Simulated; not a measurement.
Method: DFT PBE, scalar-relativistic, plane waves, PAW. Cutoff 420 eV, Γ-centred meshes of about 0.25 Å⁻¹ or finer for metals and 0.3 Å⁻¹ for insulators (2π included), Gaussian smearing. No spin polarisation.

All energies are static (0 K, no zero-point motion).

Two forms of Li2ScS2 were relaxed alike.

A.

```xyz
5
Lattice="-1.8302 2.2647 6.0669 1.8302 -2.2647 6.0669 1.8302 2.2647 -6.0669" Properties=species:S:1:pos:R:3 pbc="T T T"
Li    0.0000    0.0000    9.5260
Li    0.0000    0.0000    2.6077
Sc    0.0000    0.0000    6.0669
S     1.8302    0.0000    4.2986
S     0.0000    2.2647    1.7683
```

B.

```xyz
5
Lattice="3.6008 0.0000 0.0000 -1.8004 3.1184 0.0000 0.0000 0.0000 9.2629" Properties=species:S:1:pos:R:3 pbc="T T T"
Li    0.0000    0.0000    2.9248
Li    0.0000    0.0000    6.3381
Sc    0.0000    0.0000    0.0000
S     0.0000    2.0789    1.5726
S     1.8004    1.0395    7.6902
```

Problem. Which form is favoured at zero pressure, and by what margin per atom?

Solution. B is lower, by 29 meV/atom. A has space group Immm (No. 71), 20.1 Å³/atom and no gap on its mesh; B has space group P-3m1 (No. 164), 20.8 Å³/atom and no gap. Counting S atoms around Li and Sc (those within 1.25 times the shortest such distance or 1.15 times the sum of covalent radii), A has Li 4, Sc 4 and B has Li 3, Sc 6. In A, Li has 4 S at 2.42–2.49 Å; around Sc lie 4 S at 2.54 Å; S has 4 Li at 2.42–2.49 Å and 2 Sc at 2.54 Å. In B, Li is surrounded by 3 S at 2.48 Å and 1 Sc at 2.92 Å; around Sc lie 6 S at 2.61 Å and 2 Li at 2.92 Å; around S lie 3 Li at 2.48 Å and 3 Sc at 2.61 Å. Both come from trial cells of a structure search, whose lowest cell (P-3m1, 16.2 Å³/atom) lies 101 meV/atom below the lower of the two.

The k mesh leaves some 4 meV/atom of noise in the energy of each metallic cell. No dispersion correction is applied, so the spacing and binding between layers, chains or molecules are poorly described (P-3m1), and this can change margins and order among such cells. In Immm, P-3m1 an odd number of electrons in the primitive cell allows no gap without spin; a larger cell or a magnetic state could open one. Trial moments fell under 0.15 μB along the way in Immm and P-3m1; another start might hold them. Cells relaxed within their symmetry can be saddle points. Some candidate types were left out of the draw beforehand, so a known form may be missing.

Wall time of the runs with 5 atoms in the input, where recorded: PBE single point (2 runs), 5.2 to 15 s each; PBE cell relaxation (3 runs), 21 s to 2 min each. They ran on one thread of Intel Xeon Platinum 8375C (Ice Lake). Launch command: `dft run input.yaml --threads 1 --pin off --max-ram 2560MiB --backend cpu --events-out ev --progress --plain --runs-dir out`. Each time covers all that its run computed. The hosts were shared, so the times are rough. The program was a development build.
